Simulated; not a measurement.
# Equation of state of rhenium, diamond

All numbers below come from DFT, PBE, plane waves (420 eV) with PAW, scalar-relativistic.

The cell is scaled uniformly from the relaxed one, with fractional coordinates and shape fixed. Energies are extrapolated to zero smearing, pressures are those at the given smearing. Magnetic state: spin not included.

```csv
V (Å³/atom),E − E₀ (meV/atom),P (GPa)
19.860,223.9,29.69
20.763,92.0,17.66
21.666,21.2,7.92
22.568,0.0,0.01
23.471,19.0,-6.40
24.374,70.6,-11.60
25.277,148.7,-15.80
```

Task: Fit a third-order Birch-Murnaghan equation.

Result: V₀ = 22.56 Å³/atom, B₀ = 178 GPa, B₀′ = 4.2.

Run times: 7 timed runs behind this (PBE equation of state; inputs of 2 atoms) took 9.5 to 14 s of wall time each (median 11 s), on one thread (processor not recorded). The program was a development build.
